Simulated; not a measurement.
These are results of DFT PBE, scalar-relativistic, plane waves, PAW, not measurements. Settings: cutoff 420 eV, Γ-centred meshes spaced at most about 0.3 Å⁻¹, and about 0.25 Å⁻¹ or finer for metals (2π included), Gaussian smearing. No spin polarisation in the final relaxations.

These are static total energies at zero pressure. All come from trial cells, and lower structures may exist.

Question: These unrelaxed guesses for CdHgTe2 are each relaxed within their symmetry. Order them by the energy at which they end, lowest first.
A.

```
CELL_PARAMETERS angstrom
4.39636 0.00000 0.00000
0.00000 4.39636 0.00000
0.00000 0.00000 6.21739
ATOMIC_POSITIONS crystal
Cd 0.00000 0.00000 0.00000
Hg 0.50000 0.50000 0.50000
Te 0.00000 0.50000 0.75000
Te 0.50000 0.00000 0.25000
```

B.

```
CELL_PARAMETERS angstrom
2.19818 1.26912 7.17922
-2.19818 1.26912 7.17922
0.00000 -2.53824 7.17922
ATOMIC_POSITIONS crystal
Cd 0.00000 0.00000 0.00000
Hg 0.50000 0.50000 0.50000
Te 0.25000 0.25000 0.25000
Te 0.75000 0.75000 0.75000
```

Answer: A (ends in P-4m2, 0 meV/atom), B (ends in R-3m, 172 meV/atom).

These runs have no spin–orbit coupling, which can matter for Hg and Te. Cells relaxed within their symmetry can be saddle points. Some candidate types were left out of the draw beforehand, so a known form may be missing.

Of two of the runs behind this (PBE cell relaxation; inputs of 4 atoms), the shorter took 1.8 min of wall time and the longer 2.2 min, on one thread of Intel Xeon 6975P-C (Granite Rapids). Launch command: `dft run input.yaml --threads 1 --pin off --max-ram 2560MiB --backend cpu --events-out ev --progress --plain --runs-dir out`. The hosts were shared with other jobs. The program was a development build.
